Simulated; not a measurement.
The elements of this relaxed trial crystal are hidden behind letters.

```
lattice vectors (Å)
   4.1123    0.0000    0.0000
   0.0000    4.1123    0.0000
   0.0000    0.0000    8.1089
fractional positions
X 0.5000 0.0000 0.2557
X 0.0000 0.5000 0.7443
Z 0.0000 0.5000 0.3692
Z 0.5000 0.0000 0.6308
Z 0.5000 0.5000 0.0000
```

All numbers below come from DFT PBE, scalar-relativistic, plane waves, PAW. Settings of the last relaxation (5-atom cell): 420 eV, 8×8×4 k points, Gaussian smearing of 0.10 eV, no spin polarisation.

| Property | Result |
| --- | --- |
| Space group | P-4m2 (No. 115) |
| Conventional cell | a = 4.112 Å, c = 8.109 Å |
| Volume per atom | 27.43 Å³ |
| Density | 9.11 g/cm³ |
| Formation energy | +0.15 eV/atom |
| Gap on the 8×8×4 mesh of the 5-atom cell | 0 eV (a metal) |

Energies are uncorrected and count from the elements' standard states at the same level.

Task: X is a d-block element of period 4 and Z is a p-block element of period 6. Which elements are they?

Result: X = Zn, Z = Pb, so the formula is Zn2Pb3. Density times volume gives a mean mass of 9.11 × 27.43/1.6605 = 150.5 u per atom, and this set has 150.5 u. Around Zn lie 7 Pb at 2.92–3.05 Å; Pb on a site of symmetry 2mm has 5 Zn at 3.04–3.05 Å; Pb on a site of symmetry -4m2 is surrounded by 4 Zn at 2.92 Å. Other sets within the hints have nearly the same mass, so mass alone doesn't settle it; this one was computed.

Spin–orbit coupling, which can matter for Pb, is left out. A structure relaxed within its symmetry needn't be a true minimum. Another cell of the same search, in P-3m1, lies 15 meV/atom lower, so this cell isn't the stable form at this level.

Time and hardware: 3 of the runs behind this (PBE cell relaxation; inputs of 5 atoms) needed 21 s to 2.5 min of wall time each, on one thread of Intel Xeon Platinum 8375C (Ice Lake). Launch command: `dft run input.yaml --threads 1 --pin off --max-ram 2560MiB --backend cpu --events-out ev --progress --plain --runs-dir out`. The hosts were shared, and the program was a development build.
